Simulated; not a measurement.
**BeRh₃: rattling a relaxed structure**

The calculation used DFT PBE, scalar-relativistic, plane waves, PAW. Plane waves to 420 eV, a k mesh through Γ of 12×12×12 on the computed 4-atom cell and Gaussian smearing (0.10 eV); no spin polarisation.

The cell below (4 atoms, Pm-3m (No. 221)) is relaxed within its symmetry. It is a trial structure, and others of BeRh₃ can lie lower.

```xyz
4
Lattice="3.7296 0.0000 0.0000 0.0000 3.7296 0.0000 0.0000 0.0000 3.7296" Properties=species:S:1:pos:R:3 pbc="T T T"
Be    0.0000    0.0000    0.0000
Rh    0.0000    1.8648    1.8648
Rh    1.8648    0.0000    1.8648
Rh    1.8648    1.8648    0.0000
```

For the test a repeat of it with 8 atoms was strained at random by about 1.5 %, the atoms were moved at random (σ = 0.15 Å), and all was relaxed without symmetry on a coarse k mesh with 0.1 eV smearing.

For metals, differences of a few meV/atom aren't resolved.

Problem. Is the structure stable against such a distortion?

Solution. It returns to Pm-3m (No. 221), within 1 meV/atom of the start's energy. No instability shows in this cell, though one random start can't exclude a very soft mode.

Cost: 3 runs of about 6.2 core-minutes in all, on Arm Neoverse V1 (shared hosts).